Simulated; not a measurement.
An input:

```yaml
crystal:
  lattice:
    - [4.6134945561, 0.0, 0.0]
    - [-2.306747278, 3.9954034858, 0.0]
    - [0.0, 0.0, 2.5655728194]
  atoms:
    - { symbol: W, position: [0.0, 0.0, 0.0] }
    - { symbol: W, position: [0.3333333333, 0.6666666667, 0.5] }
    - { symbol: W, position: [0.6666666667, 0.3333333333, 0.5] }
hamiltonian:
  xc: lda
  pseudopotentials:
    kind: paw
    paw:
      W: "pseudopotentials/W.paw"
basis:
  ecutwfc: 420
  fft_grid_basis: typed
kpoints:
  mp_grid: { grid: [11, 11, 16], shift: [0, 0, 0] }
magnetization:
  spin_polarized: false
scf:
  occupations: { method: fermi_dirac, width: 0.1 }
```

Terminal output

```
Warning: the record states the generating functional pbe (its physics header spells it `PBE`), which answers neither for hamiltonian.xc's functional nor for the lda family's — results may be inconsistent (PPs are generated against a specific XC)
Engine: dft, aarch64-unknown-linux-gnu
Pseudopotentials: kind: paw
Pseudopotential: W, paw, valence charge 14, recommended cutoff 420 eV (normal) 
Functional definition: SPW92
  exchange = slater_x
  correlation = pw_c
Crystal: 3 atoms, lattice volume = 47.291 Å³
Basis set: ecut = 420 eV, 915 PW (Γ)
Bands: 26, of which v1, the nominal top of the filled ones, is band 21 counted from 1 (20 counted from 0)
Symmetry: 24 space group operations
Space group: P6/mmm (ITA 191), of the structure as read, at distance tolerance 3.6e-5 Å
k-points: 144 of 1936
Non-local potential: W, projectors of the file, l = 0: 3, l = 1: 2, l = 2: 2, l = 3: 1
PAW form: soft (Blöchl's): semilocal exchange-correlation on the pseudo side does not see the compensation charge
PAW frozen core: W, regenerated for the run's functional, and the local potential with it (the file was generated under x = pbe(κ = 0.804, μ = 0.2195149727645171), c = pbe(β = 0.06672455060314922))
PAW one-centre angular grid: W, 590 points (default); XC on 64 Gauss nodes
Initial density: superposition of atomic densities (neutral atoms: chi_scale 0, normalization atom), corrected by the library's trained network
Initial wavefunctions: pseudopotential atomic-orbital guess
Functional: x = slater, c = lda
SCF iter   1: F=—  HF=-30387.972634 eV  |F-HF|=—  |Δ(HF+E_count)|=         —  Δρ=1.08e-2  dr2=4.72e-2  ethr=1.77e-3  ⟨swp⟩=5.0  Hψ=15817  notcnv=0
SCF iter   2: F=—  HF=-30387.965302 eV  |F-HF|=—  |Δ(HF+E_count)|=   7.33e-3  Δρ=6.71e-3  dr2=2.15e-2  ethr=1.12e-4  ⟨swp⟩=1.0  Hψ=4897  notcnv=0
SCF iter   3: F=—  HF=-30387.960292 eV  |F-HF|=—  |Δ(HF+E_count)|=   5.01e-3  Δρ=4.39e-4  dr2=5.34e-5  ethr=5.13e-5  ⟨swp⟩=2.0  Hψ=4823  notcnv=0
SCF iter   4: F=—  HF=-30387.960273 eV  |F-HF|=—  |Δ(HF+E_count)|=   1.89e-5  Δρ=1.16e-4  dr2=4.04e-6  ethr=1.27e-7  ⟨swp⟩=2.7  Hψ=6907  notcnv=0
SCF iter   5: F=—  HF=-30387.960273 eV  |F-HF|=—  |Δ(HF+E_count)|=   9.69e-8  Δρ=2.17e-5  dr2=1.69e-7  ethr=9.62e-9  ⟨swp⟩=2.4  Hψ=6011  notcnv=0
SCF iter   6: F=-30387.960273 eV  HF=-30387.960273 eV  |F-HF|=3.95e-9  |Δ(HF+E_count)|=   2.69e-8  Δρ=4.81e-6  dr2=8.19e-9  ethr=2.38e-10  ⟨swp⟩=2.1  Hψ=7376  notcnv=0
SCF 1 converged in 6 iterations: F = -30387.960273 eV  dr2 = 8.19e-9
SCF converged after 6 iterations
Free energy (F): -30387.960273 eV
Harris-Foulkes:  -30387.960273 eV  (|F-HF|=3.95e-9)
Internal energy: -30387.848333 eV  (E = F + TS)
E sigma→0 (E₀):  -30387.904303 eV
Entropy (-TS):   -0.111941 eV (-37.314 meV/atom)
Fermi energy:    22.183671 eV
--- Per-component energies (eV) ---
  E_band       = -249.716347
  E_kinetic    = 1355.804633
  E_local      = -1832.404319  (includes V_loc(G=0)·N_el)
  E_nonlocal   = 21.727670
  E_hartree    = 657.154005
  E_xc         = -795.865359
  E_vxc        = -717.789652  (∫ρ·V_xc dr)
  E_paw        = -24929.766458  (= ΣΔE_a)
  E_vpaw       = -391.363481  (= ΣTr[D̂ρ^β])
  E_aug_tail   = -0.000181  (compensation charges beyond the density's cutoff)
  E_ewald      = -4865.347781
  E_core_change = 0.849459  (= ΣΔE_core)
  E_smearing   = -0.111941  (= −TS)
  E_closure    = 0.000000  (closes the sum)
  Σ components = -30387.960273   (vs F -30387.960273, Δ=0.00e0)
```

Time and hardware: the run behind this (3 atoms in its input) took 3.2 s (wall time) on 2 threads (processor not recorded). The program was a development build.
